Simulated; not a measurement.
**Notes on Cs2PdBr4**

```
Cs Pd Br
1.0
     7.72386    0.00000    0.00000
     0.00000    7.72386    0.00000
     0.00000    0.00000    4.87358
Cs Pd Br
2 1 4
Direct
  0.00000 0.50000 0.50000
  0.50000 0.00000 0.50000
  0.00000 0.00000 0.00000
  0.22100 0.22100 0.00000
  0.77900 0.22100 0.00000
  0.77900 0.77900 0.00000
  0.22100 0.77900 0.00000
```

The numbers come from plane-wave PAW DFT: PBE, no spin polarisation, 420 eV, 4×4×5 Γ-centred k points, methfessel-paxton occupations (width 0.2785 eV). Nothing was relaxed.

Electronic structure: The gap is 1.58 eV, direct at the points sampled. A semilocal functional usually gives too small a gap.
Forces: The largest is on Br5 (and as large on other atoms): 0.60 eV/Å, components (-0.43, 0.43, 0.00). It makes 180° with the line to a nearest neighbour, Pd3 at 2.41 Å, pointing away from it.
Band edges: Within 0.7 eV of the edges, the states project mainly on Pd d (50 %) and Br p (48 %) below the gap and on Br p (56 %) and Pd d (38 %) above it.
Formation energy: -1.22 eV an atom against the elements' usual phases (free molecules for gases, crystals otherwise, with no correction for O₂ or N₂), so it is bound against them; other compounds may still compete. Relaxing would lower it.
Stress: The pressure is 1.7 GPa (compression positive), so with the atoms held at these fractions the cell would first expand. The principal stresses 0.7, 2.2, 2.2 GPa differ, so its shape would change too.

Origin: a known structure type with other elements, at an estimated volume, so it need not be a known compound. Caveats: the exchange-correlation potential is rough where the density is thin; wide smearing.

Run time: the run behind this (7 atoms in its input) took 56 s of wall time on one thread (processor not recorded). The command was `dft run input.yaml --threads 1 --pin off --max-ram 2560MiB --backend cpu --events-out ev --progress --plain --runs-dir out`. The program was a development build.
